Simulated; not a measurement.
Computed with an electronic-structure code, DFT PBE, scalar-relativistic, plane waves, PAW. Settings: cutoff 420 eV, Γ-centred meshes spaced at most about 0.3 Å⁻¹ (2π included), Gaussian smearing. No spin polarisation in the final relaxations.

These are static total energies at zero pressure. All come from trial cells, and lower structures may exist.

Problem. Which of these relaxed structures of LiTaF6 is the lowest in energy?
1. Space group P-6m2 (No. 187), hexagonal, a = 5.428 Å, c = 5.148 Å. Li is surrounded by 6 F at 2.13 Å; Ta has 6 F at 1.92 Å; F is surrounded by 1 Ta at 1.92 Å and 1 Li at 2.13 Å.
2. Space group P312 (No. 149), trigonal, a = 5.131 Å, c = 4.796 Å. Around Li lie 6 F at 2.11 Å; Ta is surrounded by 6 F at 1.92 Å; F is surrounded by 1 Ta at 1.92 Å and 1 Li at 2.11 Å.

Solution. 2. It has space group P312 (No. 149); the next, 1, with space group P-6m2 (No. 187), lies 70 meV/atom higher. Counting F atoms around Li and Ta (those within 1.25 times the shortest such distance or 1.15 times the sum of covalent radii), the lowest and the next both have Li 6, Ta 6.

Spin–orbit coupling, which can matter for Ta, is left out. Cells relaxed within their symmetry can be saddle points. The P312 cell of LiTaF6 came from shaking the P-6m2 one. Some candidate types were left out of the draw beforehand, so a known form may be missing.

Cost: of two of the runs behind this (PBE cell relaxation; inputs of 8 atoms), the shorter took 62 s of wall time and the longer 2.3 min, on one thread of Arm Neoverse N1. Launch command: `dft run input.yaml --threads 1 --pin off --max-ram 2560MiB --backend cpu --events-out ev --progress --plain --runs-dir out`. The hosts were shared, so the times are rough. The program was a development build.
